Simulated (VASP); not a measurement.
# Li: equation of state in the RPA

Li, Fm-3m (no. 225), 1 atom in the cell. PBE, RPA total energies; PAW potentials Li_sv_GW (PBE set).

k mesh of the exchange step: 6 × 6 × 6; Volumes (share of the given one): 0.92, 0.96, 1, 1.04, 1.08.

## Input

INCAR.step1:
```
SYSTEM = Li
ALGO     = Normal         ! electronic algorithm
EDIFF    = 1E-8           ! SCF threshold, eV
ENCUT    = 450            ! plane-wave cutoff, eV
GGA      = PE             ! functional
ISMEAR   = 0              ! smearing method
KPAR     = 8            
LASPH    = .TRUE.         ! aspherical terms in the spheres
LCHARG   = .FALSE.        ! write CHGCAR
LREAL    = .FALSE.        ! projectors in reciprocal space
LWAVE    = .TRUE.         ! write WAVECAR
PREC     = Accurate       ! precision mode
SIGMA    = 0.1            ! smearing width, eV
```

INCAR.step2, as INCAR.step1 but for:
```
- ALGO = Normal
- LWAVE = .TRUE.
+ AEXX = 1.0
+ AGGAC = 0.0
+ ALDAC = 0.0
+ ALGO = Eigenval
+ LHFCALC = .TRUE.
+ LWAVE = .FALSE.
+ NELM = 1
+ PRECFOCK = Fast
```

INCAR.step3, as INCAR.step2 but for:
```
- AEXX = 1.0
- AGGAC = 0.0
- ALDAC = 0.0
- ALGO = Eigenval
- KPAR = 8
- LHFCALC = .TRUE.
- NELM = 1
+ ALGO = ACFDT
+ ESF_SPLINES = .TRUE.
+ NOMEGA = 16
```

KPOINTS:
```
k-points
0
Gamma
  6 6 6
```

POSCAR.step1:
```
Li
1.0
    0.0000000000      2.1416405953      2.1416405953
    2.1416405953      0.0000000000      2.1416405953
    2.1416405953      2.1416405953      0.0000000000
Li
1
Direct
    0.0000000000      0.0000000000      0.0000000000
```

POSCAR.step4:
```
Li
1.0
    0.0000000000      2.1722395951      2.1722395951
    2.1722395951      0.0000000000      2.1722395951
    2.1722395951      2.1722395951      0.0000000000
Li
1
Direct
    0.0000000000      0.0000000000      0.0000000000
```

POSCAR.step7:
```
Li
1.0
    0.0000000000      2.2020000000      2.2020000000
    2.2020000000      0.0000000000      2.2020000000
    2.2020000000      2.2020000000      0.0000000000
Li
1
Direct
    0.0000000000      0.0000000000      0.0000000000
```

POSCAR.step10:
```
Li
1.0
    0.0000000000      2.2309770072      2.2309770072
    2.2309770072      0.0000000000      2.2309770072
    2.2309770072      2.2309770072      0.0000000000
Li
1
Direct
    0.0000000000      0.0000000000      0.0000000000
```

POSCAR.step13:
```
Li
1.0
    0.0000000000      2.2592202207      2.2592202207
    2.2592202207      0.0000000000      2.2592202207
    2.2592202207      2.2592202207      0.0000000000
Li
1
Direct
    0.0000000000      0.0000000000      0.0000000000
```

Commands (each step's output is kept before the next begins):
```
cat potpaw_PBE.64/Li_sv_GW/POTCAR > POTCAR
cp INCAR.step1 INCAR
cp POSCAR.step1 POSCAR
mpirun -np 8 vasp_std > vasp.out
cp INCAR.step2 INCAR
mpirun -np 8 vasp_std > vasp.out
rm WAVECAR CHG
cp INCAR.step3 INCAR
mpirun -np 8 vasp_std > vasp.out
rm WAVECAR CHG
cp INCAR.step1 INCAR
cp POSCAR.step4 POSCAR
mpirun -np 8 vasp_std > vasp.out
cp INCAR.step2 INCAR
mpirun -np 8 vasp_std > vasp.out
rm WAVECAR CHG
cp INCAR.step3 INCAR
mpirun -np 8 vasp_std > vasp.out
rm WAVECAR CHG
cp INCAR.step1 INCAR
cp POSCAR.step7 POSCAR
mpirun -np 8 vasp_std > vasp.out
cp INCAR.step2 INCAR
mpirun -np 8 vasp_std > vasp.out
rm WAVECAR CHG
cp INCAR.step3 INCAR
mpirun -np 8 vasp_std > vasp.out
rm WAVECAR CHG
cp INCAR.step1 INCAR
cp POSCAR.step10 POSCAR
mpirun -np 8 vasp_std > vasp.out
cp INCAR.step2 INCAR
mpirun -np 8 vasp_std > vasp.out
rm WAVECAR CHG
cp INCAR.step3 INCAR
mpirun -np 8 vasp_std > vasp.out
rm WAVECAR CHG
cp INCAR.step1 INCAR
cp POSCAR.step13 POSCAR
mpirun -np 8 vasp_std > vasp.out
cp INCAR.step2 INCAR
mpirun -np 8 vasp_std > vasp.out
rm WAVECAR CHG
cp INCAR.step3 INCAR
mpirun -np 8 vasp_std > vasp.out
```

## Result

- RPA volume at rest (Å³/atom): 20.24
- RPA bulk modulus (GPa): 11
- PBE volume at rest (Å³/atom): 20.65
- PBE bulk modulus (GPa): 12
- Exact exchange without correlation: volume at rest (Å³/atom): 24.64
- Exact exchange without correlation: bulk modulus (GPa): 12

Energy against volume (meV/atom, each curve from its lowest point):

| Volume (Å³/atom) | PBE | Exact exchange, no correlation | RPA total |
|---|---|---|---|
| 19.65 | 1.8 | 43.1 | 0.3 |
| 20.5 | 0 | 27.3 | 0 |
| 21.35 | 0.5 | 14.8 | 1.6 |
| 22.21 | 4.2 | 6.1 | 6.4 |
| 23.06 | 9.7 | 0 | 12.9 |

Limits: The exact-exchange minimum lies beyond the computed volumes, so it's extrapolated.

VASP 6.6.1 took 422 s on 8 cores (Intel Xeon 6975P-C (Granite Rapids)), a shared host.
